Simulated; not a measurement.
Below is a relaxed structure of P₂O₅. The cell was found from a structure generator's guess, not taken from experiment.

The calculation used an electronic-structure code, DFT PBE, scalar-relativistic, plane waves, PAW. Cutoff 420 eV, Γ-centred mesh, Gaussian smearing, no spin polarisation.

```
P O
1.0
    -2.23094    2.23094    3.84041
     2.23094   -2.23094    3.84041
     2.23094    2.23094   -3.84041
P O
2 5
Direct
  0.29365 0.29365 0.00000
  0.70635 0.70635 0.00000
  0.94320 0.05680 0.50000
  0.44320 0.94320 0.88639
  0.05680 0.55680 0.11361
  0.55680 0.44320 0.50000
  0.50000 0.50000 0.00000
```

Energies over the elements count from the elements' standard structures at the same level (O₂ as a molecule), with no fitted energy shifts. The references include black phosphorus.

Q: What space group does it have?

A: I422 (No. 97). Conventional cell: a = 4.462 Å, c = 7.681 Å. P has 5 O at 1.58–1.65 Å; O on a site of symmetry 2 is surrounded by 2 P at 1.65 Å; O on a site of symmetry 422 is surrounded by 2 P at 1.58 Å.

Q: How far does it lie from the elements in energy?

A: −1.529 eV/atom.

Q: Is it a metal?

A: No, the gap on the 8×8×8 mesh is 2.61 eV.

Q: From what recipe could a structure generator have reached it?

A: One such recipe: 5-connected net, bridging atoms on its edges, bridges bent (I422, No. 97). Other recipes can lead to the same cell.

The last run used an 8×8×8 mesh for its 7-atom cell and Gaussian smearing of 0.02 eV. Kohn–Sham gaps at this level usually fall short of measured ones. The reference form of P is held partly by dispersion forces, which this level lacks. Symmetry constrained the relaxation, so the result can be a saddle point. Another cell of P2O5 relaxed alike, in C2, lies 0.38 eV/atom lower, so this cell isn't the stable form at this level.

Wall-clock times with 7 atoms in the input, where recorded: PBE single point, 8.8 s; PBE cell relaxation (3 runs), 56 s to 3.9 min each. They ran on one thread of Arm Neoverse V1. Launch command: `dft run input.yaml --threads 1 --pin off --max-ram 2560MiB --backend cpu --events-out ev --progress --plain --runs-dir out`. Each time covers all that its run computed. The hosts were shared, and the program was a development build.
